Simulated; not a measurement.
# Barriers and T(E) in Si/GaP/CoSi2

Aim: where the metal's Fermi level sits in the semiconductor's gap in Si/GaP/CoSi2, and what the stack passes. The semiconductor is Si diamond(111), undoped, with its far face capped by hydrogen, and the metal is CoSi2 fluorite(111), with GaP zinc blende(111) between them (whole bilayers). After relaxation the nearest pair at the metal is Si–Ga at 2.48 Å, along the normal. The common net has a side of 3.896 Å, which strains the semiconductor by +0.7 %, the layer between by +0.0 % and the metal by +2.8 %, against typed lattice constants near PBE's. The first steps treat the bulk crystals alone.

Main program and level: unnamed code; PBE DFT, plane waves, PAW files, in the first sound run; inputs show where later runs differ.

### Step 1. Set-up

The structure is trigonal, space group R-3m (No. 166). The conventional cell has a = 3.896 Å, b = 3.896 Å, c = 9.426 Å, α = 90.00°, β = 90.00°, γ = 120.00°. Nearest to Si lie 4 Si at 2.36 to 2.38 Å.

### Step 2. Layer spacing of the electrode, 6 atoms, electrode Si diamond(111)

The electrode is held to the junction's net and relaxed along the normal; its spacing is used for the ideal lead layers.

The input, input.yaml:

```yaml
crystal:
  lattice:
    - [3.896, 0.0, 0.0]
    - [-1.948, 3.3740349731, 0.0]
    - [0.0, 0.0, 9.4260920331]
  atoms:
    - { symbol: Si, position: [0.0, 0.0, 0.0] }
    - { symbol: Si, position: [0.0, 0.0, 0.25] }
    - { symbol: Si, position: [0.3333333333, 0.6666666667, 0.3333333333] }
    - { symbol: Si, position: [0.3333333333, 0.6666666667, 0.5833333333] }
    - { symbol: Si, position: [0.6666666667, 0.3333333333, 0.6666666667] }
    - { symbol: Si, position: [0.6666666667, 0.3333333333, 0.9166666667] }
kpoints:
  mp_grid: { grid: [12, 12, 3] }
scf:
  occupations: { method: fermi_dirac, width: 0.1 }
  max_iter: 150
hamiltonian:
  xc: pbe
relax:
  f_tol: 0.01
  max_steps: 40
  cell: { fix: [a, b, angles] }
```

Run with:

```bash
$ dft run input.yaml --threads 8 --pin off --max-ram 24576MiB --backend cpu --events-out ev --progress --plain --runs-dir out
```

Numbers of over 12 decimals in the logs are rounded to 6 here.

The program printed:

```text
Engine: dft, aarch64-unknown-linux-gnu
Pseudopotentials: kind: paw
Pseudopotential: Si, paw, valence charge 4, recommended cutoff 420 eV (normal), Si.paw
Functional definition: PBE
  parameter kappa = 0.804
  parameter beta = 0.066725
  exchange = pbe_x(kappa = kappa, mu = beta*pi^2/3)
  correlation = pbe_c(beta = beta)
Crystal: 6 atoms, lattice volume = 123.908 Å³
Basis set: ecut = 420 eV, 2455 PW (Γ), exchange–correlation on 54×54×128 points (8 copies of the dense FFT grid, shifted against one another)
Bands: 18, of which v1, the nominal top of the filled ones, is band 12 counted from 1 (11 counted from 0)
Symmetry: 36 space group operations
Space group: R-3m (ITA 166), of the structure as read, at distance tolerance 5.0e-5 Å
k-points: 50 of 432
Non-local potential: Si, projectors of the file, l = 0: 2, l = 1: 2, l = 2: 2
PAW form: soft (Blöchl's): semilocal exchange-correlation on the pseudo side does not see the compensation charge
PAW one-centre angular grid: Si, 110 points (default); XC on 64 Gauss nodes
Initial density: superposition of atomic densities (neutral atoms: chi_scale 0, normalization atom), corrected by the library's trained network
Initial wavefunctions: pseudopotential atomic-orbital guess
Functional: x = pbe(κ = 0.804, μ = 0.219515), c = pbe(β = 0.066725)
SCF iter   1: F=—  HF=-3814.849656 eV  |F-HF|=—  |Δ(HF+E_count)|=         —  Δρ=1.36e-3  dr2=1.64e-3  ethr=1.77e-3  ⟨swp⟩=6.7  Hψ=5617  notcnv=0
preconditioner: auto → Resta (q_TF=auto, 2.075 Å⁻¹)  ε∞=5.4  [insulator: Δε(μ)=0.706 eV  Ē_g=7.796 eV  σ=0.100 eV  W_gap=0.94  n_scr=24 (ndim 8)  ℏωp=16.3 eV  f_vac=0.000  D(μ)=0.04/eV (n_scr^D=0)  ε∞_Penn≈5.4]
SCF iter   2: F=—  HF=-3814.850536 eV  |F-HF|=—  |Δ(HF+E_count)|=   8.81e-4  Δρ=7.35e-4  dr2=5.09e-4  ethr=6.84e-6  ⟨swp⟩=2.2  Hψ=1792  notcnv=0
SCF iter   3: F=—  HF=-3814.850681 eV  |F-HF|=—  |Δ(HF+E_count)|=   1.44e-4  Δρ=8.42e-5  dr2=1.30e-5  ethr=2.12e-6  ⟨swp⟩=2.0  Hψ=1499  notcnv=0
SCF iter   4: F=—  HF=-3814.850698 eV  |F-HF|=—  |Δ(HF+E_count)|=   1.67e-5  Δρ=2.31e-5  dr2=8.79e-7  ethr=5.42e-8  ⟨swp⟩=2.0  Hψ=1499  notcnv=0
iter 5 did not close the SCF: its close was put off for the readings that it lacked (scf_convergence_deferred on its scf_iter line)
SCF iter   5: F=-3814.850699 eV  HF=-3814.850699 eV  |F-HF|=2.89e-8  |Δ(HF+E_count)|=   1.22e-6  Δρ=5.58e-6  dr2=2.17e-8  ethr=3.66e-9  ⟨swp⟩=2.0  Hψ=1500  notcnv=0
SCF iter   6: F=-3814.850699 eV  HF=-3814.850699 eV  |F-HF|=1.13e-10  |Δ(HF+E_count)|=   3.43e-8  Δρ=1.73e-6  dr2=2.54e-9  ethr=9.04e-11  ⟨swp⟩=2.2  Hψ=3003  notcnv=0
SCF 1 converged in 6 iterations: F = -3814.850699 eV  dr2 = 2.54e-9
  greatest PAW one-centre occupation: 0.632 electrons in one spin orbital (limit 2), on the Si atom at site 5 (counted from 0), in its partial waves of l = 0
relax step   1: F+E_penalty+E_count = -3814.85069881 eV  Δ(F+E_penalty+E_count) = +0.000e0 eV  max|allowed force component| = 1.299e-1 eV/Å  Δτ_max = 0.0000 Å  P = -0.792 GPa  Ω = 123.908 Å³  fix = [a, b, alpha, beta, gamma]  reactions: a -1.592, b -1.592 GPa  (6 SCF iters, dr2 threshold 1.00e-7 eV, accepted)
Crystal: 6 atoms, lattice volume = 124.025 Å³
Basis set: ecut = 420 eV, 2467 PW (Γ), exchange–correlation on 54×54×128 points (8 copies of the dense FFT grid, shifted against one another)
Initial density: handed on by an earlier stage of this run
Initial wavefunctions: those handed on with the density
iter 1 solved again at ethr=2.38e-7 eV; its pass at ethr=3.10e-3 eV (dr2=5.71e-5 eV) is discarded
SCF iter   1: F=—  HF=-3814.852713 eV  |F-HF|=—  |Δ(HF+E_count)|=         —  Δρ=2.92e-4  dr2=8.27e-5  ethr=2.38e-7  ⟨swp⟩=2.8  Hψ=5853  notcnv=0
preconditioner: auto → Resta (q_TF=auto, 2.075 Å⁻¹)  ε∞=5.4  [insulator: Δε(μ)=0.665 eV  Ē_g=7.794 eV  σ=0.100 eV  W_gap=0.92  n_scr=24 (ndim 8)  ℏωp=16.3 eV  f_vac=0.000  D(μ)=0.04/eV (n_scr^D=0)  ε∞_Penn≈5.4]
SCF iter   2: F=—  HF=-3814.852709 eV  |F-HF|=—  |Δ(HF+E_count)|=   4.03e-6  Δρ=1.61e-4  dr2=2.43e-5  ethr=2.38e-7  ⟨swp⟩=1.2  Hψ=1006  notcnv=0
SCF iter   3: F=-3814.852706 eV  HF=-3814.852706 eV  |F-HF|=9.38e-8  |Δ(HF+E_count)|=   3.46e-6  Δρ=1.16e-5  dr2=1.95e-7  ethr=2.50e-9  ⟨swp⟩=3.1  Hψ=3762  notcnv=0
SCF 2 converged in 3 iterations: F = -3814.852706 eV  dr2 = 1.95e-7
relax step   2: F+E_penalty+E_count = -3814.85270589 eV  Δ(F+E_penalty+E_count) = -2.007e-3 eV  max|allowed force component| = 3.167e-2 eV/Å  Δτ_max = 0.0033 Å  P = -0.887 GPa  Ω = 124.025 Å³  energy of the carried Pulay correction = -1.540e-5 eV  fix = [a, b, alpha, beta, gamma]  reactions: a -1.484, b -1.484 GPa  (3 SCF iters, dr2 threshold 6.00e-7 eV, accepted)
Crystal: 6 atoms, lattice volume = 124.188 Å³
Basis set: ecut = 420 eV, 2491 PW (Γ), exchange–correlation on 54×54×128 points (8 copies of the dense FFT grid, shifted against one another)
iter 1 solved again at ethr=1.07e-7 eV; its pass at ethr=3.10e-3 eV (dr2=2.57e-5 eV) is discarded
SCF iter   1: F=—  HF=-3814.852888 eV  |F-HF|=—  |Δ(HF+E_count)|=         —  Δρ=1.58e-4  dr2=3.76e-5  ethr=1.07e-7  ⟨swp⟩=2.6  Hψ=5824  notcnv=0
preconditioner: auto → Resta (q_TF=auto, 2.074 Å⁻¹)  ε∞=5.4  [insulator: Δε(μ)=0.666 eV  Ē_g=7.789 eV  σ=0.100 eV  W_gap=0.92  n_scr=24 (ndim 8)  ℏωp=16.3 eV  f_vac=0.000  D(μ)=0.04/eV (n_scr^D=0)  ε∞_Penn≈5.4]
SCF iter   2: F=—  HF=-3814.852888 eV  |F-HF|=—  |Δ(HF+E_count)|=   1.72e-7  Δρ=8.48e-5  dr2=1.10e-5  ethr=1.07e-7  ⟨swp⟩=2.0  Hψ=1430  notcnv=0
SCF iter   3: F=-3814.852886 eV  HF=-3814.852886 eV  |F-HF|=1.02e-7  |Δ(HF+E_count)|=   2.80e-6  Δρ=8.10e-6  dr2=1.31e-7  ethr=9.79e-10  ⟨swp⟩=3.6  Hψ=3867  notcnv=0
SCF 3 converged in 3 iterations: F = -3814.852886 eV  dr2 = 1.31e-7
relax step   3: F+E_penalty+E_count = -3814.85288573 eV  Δ(F+E_penalty+E_count) = -1.798e-4 eV  max|allowed force component| = 2.127e-3 eV/Å  Δτ_max = 0.0006 Å  P = -1.002 GPa  Ω = 124.188 Å³  energy of the carried Pulay correction = -3.676e-5 eV  fix = [a, b, alpha, beta, gamma]  reactions: a -1.488, b -1.488 GPa  (3 SCF iters, dr2 threshold 2.35e-7 eV, accepted)
Initial wavefunctions: pseudopotential atomic-orbital guess (no wavefunctions were taken with the density)
iter 1 solved again at ethr=5.85e-8 eV; its pass at ethr=3.10e-3 eV (dr2=1.40e-5 eV) is discarded
SCF iter   1: F=—  HF=-3814.852913 eV  |F-HF|=—  |Δ(HF+E_count)|=         —  Δρ=8.67e-6  dr2=1.39e-7  ethr=5.85e-8  ⟨swp⟩=3.1  Hψ=8279  notcnv=0
preconditioner: auto → Resta (q_TF=auto, 2.074 Å⁻¹)  ε∞=5.4  [insulator: Δε(μ)=0.670 eV  Ē_g=7.789 eV  σ=0.100 eV  W_gap=0.92  n_scr=24 (ndim 8)  ℏωp=16.3 eV  f_vac=0.000  D(μ)=0.04/eV (n_scr^D=0)  ε∞_Penn≈5.4]
SCF iter   2: F=—  HF=-3814.852925 eV  |F-HF|=—  |Δ(HF+E_count)|=   1.21e-5  Δρ=5.60e-6  dr2=5.86e-8  ethr=5.79e-10  ⟨swp⟩=2.2  Hψ=1447  notcnv=0
SCF iter   3: F=—  HF=-3814.852925 eV  |F-HF|=—  |Δ(HF+E_count)|=   8.46e-8  Δρ=9.34e-7  dr2=1.30e-9  ethr=2.44e-10  ⟨swp⟩=2.0  Hψ=1471  notcnv=0
SCF iter   4: F=—  HF=-3814.852925 eV  |F-HF|=—  |Δ(HF+E_count)|=   2.30e-9  Δρ=2.79e-7  dr2=6.00e-11  ethr=5.41e-12  ⟨swp⟩=2.0  Hψ=1498  notcnv=0
SCF iter   5: F=-3814.852925 eV  HF=-3814.852925 eV  |F-HF|=4.09e-12  |Δ(HF+E_count)|=  1.77e-10  Δρ=2.16e-8  dr2=3.29e-13  ethr=1.00e-12  ⟨swp⟩=4.0  Hψ=2909  notcnv=0
SCF 4 converged in 5 iterations: F = -3814.852925 eV  dr2 = 3.29e-13
relax step   4: F+E_penalty+E_count = -3814.85292527 eV  Δ(F+E_penalty+E_count) = -3.954e-5 eV  max|allowed force component| = 2.138e-3 eV/Å  Δτ_max = 0.0000 Å  P = -1.001 GPa  Ω = 124.188 Å³  fix = [a, b, alpha, beta, gamma]  reactions: a -1.488, b -1.488 GPa  stress off target by 2.76e-2 GPa on what of the cell is left free  SCF on the basis re-selected at this cell (its energy is not comparable with the rows above)  (5 SCF iters)
basis re-selected at this cell: Δ(F+E_penalty+E_count) = -3.954e-5 eV, ΔP = +0.001 GPa vs the last step (what re-selecting the basis moved, of the pressure what is left beyond the Pulay correction that the steps carried, after the strain that the cell walked since its last selection, with what the two solves' SCF thresholds leave and, on support functions, any second-order correction that the steps lacked; it is no m [...]
SCF converged after 5 iterations
Free energy (F): -3814.852925 eV
Harris-Foulkes:  -3814.852925 eV  (|F-HF|=4.09e-12)
Internal energy: -3814.850726 eV  (E = F + TS)
E sigma→0 (E₀):  -3814.851826 eV
Entropy (-TS):   -0.002199 eV (-0.367 meV/atom)
Fermi energy:    6.214127 eV
--- Per-component energies (eV) ---
  E_band       = 21.983057
  E_kinetic    = 239.279664
  E_local      = -170.544318  (includes V_loc(G=0)·N_el)
  E_nonlocal   = 154.825812
  E_hartree    = 45.938701
  E_xc         = -329.864581
  E_vxc        = -278.799826  (∫ρ·V_xc dr)
  E_paw        = -3076.450627  (= ΣΔE_a)
  E_vpaw       = -14.655717  (= ΣTr[D̂ρ^β])
  E_aug_tail   = 0.000039  (compensation charges beyond the density's cutoff)
  E_ewald      = -678.035416
  E_smearing   = -0.002199  (= −TS)
  E_closure    = 0.000000  (closes the sum)
  Σ components = -3814.852925   (vs F -3814.852925, Δ=0.00e0)
--- Forces (eV/Å), atoms counted from 1 ---
  atom   1  Si    -0.00000000    -0.00000000    -0.00213842
  atom   2  Si     0.00000000     0.00000000     0.00213842
  atom   3  Si    -0.00000000    -0.00000000    -0.00213842
  atom   4  Si    -0.00000000     0.00000000     0.00213842
  atom   5  Si     0.00000000    -0.00000000    -0.00213842
  atom   6  Si     0.00000000     0.00000000     0.00213842
  max |Σ_I F_I| component: 1.23e-17 eV/Å
--- Stress (GPa, compression-positive) ---
       -1.487625       0.000000       0.000000
        0.000000      -1.487625      -0.000000
        0.000000      -0.000000      -0.027560
  P = ⅓ Tr σ = -1.0009 GPa (-10.009 kbar)
--- Relaxed structure (3 steps of the walk, 3 accepted, 1 SCFs on fresh bases) ---
  F+E_penalty+E_count = -3814.85292527 eV   max|allowed force component| = 2.138e-3 eV/Å   (the final SCF, on the basis selected at the relaxed cell)
  cell:  # Å, volume = 124.1877 Å³
    - [3.896000, 0, 0]
    - [-1.948000, 3.374035, 0]
    - [0, 0, 9.447353]
  atoms:
    - { symbol: Si, position: [0, 0, -0.000417664] }
    - { symbol: Si, position: [0, 0, 0.250418] }
    - { symbol: Si, position: [0.333333, 0.666667, 0.332916] }
    - { symbol: Si, position: [0.333333, 0.666667, 0.583751] }
    - { symbol: Si, position: [0.666667, 0.333333, 0.666249] }
    - { symbol: Si, position: [0.666667, 0.333333, 0.917084] }
```

Wall time 2.7 s (8 threads of Arm Neoverse V2, shared host); peak memory 0.52 GiB; 19 s of CPU time.

Step by step:

| step | energy less that of the first step (eV) | largest force component (eV/Å) | pressure (GPa) | volume (Å³) |
| --- | --- | --- | --- | --- |
| 1 | 0.0000 | 0.1299 | -0.79 | 123.91 |
| 2 | -0.0020 | 0.0317 | -0.89 | 124.03 |
| 3 | -0.0022 | 0.0021 | -1.00 | 124.19 |
| 4* | -0.0022 | 0.0021 | -1.00 | 124.19 |

Relaxation steps marked * repeat the geometry before them on a plane-wave basis chosen anew for their cell, so energy and pressure can jump there.

Forces are held to the 36 operations that the run works with; a distortion that breaks them can't arise in this run.

| conventional cell, symmetrised | before | after | change |
| --- | --- | --- | --- |
| a (Å) | 3.896 | 3.896 | -0.0 % |
| b (Å) | 3.896 | 3.896 | -0.0 % |
| c (Å) | 9.426 | 9.447 | +0.2 % |
| volume (Å³/atom) | 20.65 | 20.70 | +0.2 % |

This step gave:

* free energy: -3814.8529 eV
* Fermi energy: 6.214 eV
* pressure: -1.001 GPa

The relaxation ends with a largest force component of 0.0021 eV/Å.

[end of part 1 of 5]

[Logs are printed without paths, hosts, clocks, repeated set-up lines and the standing remarks that a program may print on its own settings, such as how far it seeks lower states.]

[Hosts, paths, dates, database ids (printed as entryN), source tags and the programs' standing remarks are cut or masked in the printed files.]
